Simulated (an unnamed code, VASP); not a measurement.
Zn2Si2N: VASP beside the unnamed code

```xyz
5
Lattice="4.2373 0.0000 0.0000 0.0000 4.2373 0.0000 0.0000 0.0000 4.1342" Properties=species:S:1:pos:R:3 pbc="T T T"
Zn    0.0000    0.0000    2.0671
Zn    0.0000    0.0000    0.0000
Si    2.1186    0.0000    2.0671
Si    0.0000    2.1186    2.0671
N     2.1186    2.1186    2.0671
```

Alike in both runs: task relaxation of cell and atoms; functional PBE; k mesh 4 × 4 × 4; occupations gaussian, width 0.1 eV; no spin polarisation.

|  | VASP | unnamed code |
| --- | --- | --- |
| version | VASP 6.6.1 | unnamed code |
| potentials or method | VASP PAW PBE potentials, release 64 (Zn, Si, N) | scalar-relativistic, plane waves, PAW |
| plane-wave cutoff (eV) | 600 | 420 |
| valence electrons in the cell | 37 | 37 |

```tsv
	VASP	unnamed code	unnamed code less VASP
gap on the k mesh at the Fermi level, each at its own relaxed structure (eV)	none	none	-
relaxed volume (Å³/atom)	19.48	19.48	+0.002
relaxed cell length with the largest relative difference (Å)	4.884	4.888	+0.0046
energy change over the relaxation (meV/atom)	-264	-258	+6.6
```

A gap of «none» marks a metal or a gap that the smearing closes.

Caveats: the k mesh is coarse (spacing up to 0.38 Å⁻¹), so the values aren't converged; the volume moved by over 15 % (VASP).

Time and hardware:

- unnamed code: 17 s of wall time on 1 thread of an Intel Xeon 6975P-C (Granite Rapids), started by `dft run input.yaml --threads 1 --pin off --max-ram 2560MiB --backend cpu --events-out ev --progress --plain --runs-dir out`.

Each run was timed once on a host shared with other jobs, which can slow it. The unnamed code's time covers its whole relaxation, of 11 steps. The unnamed code was a development build. These times show the scale of the cost.
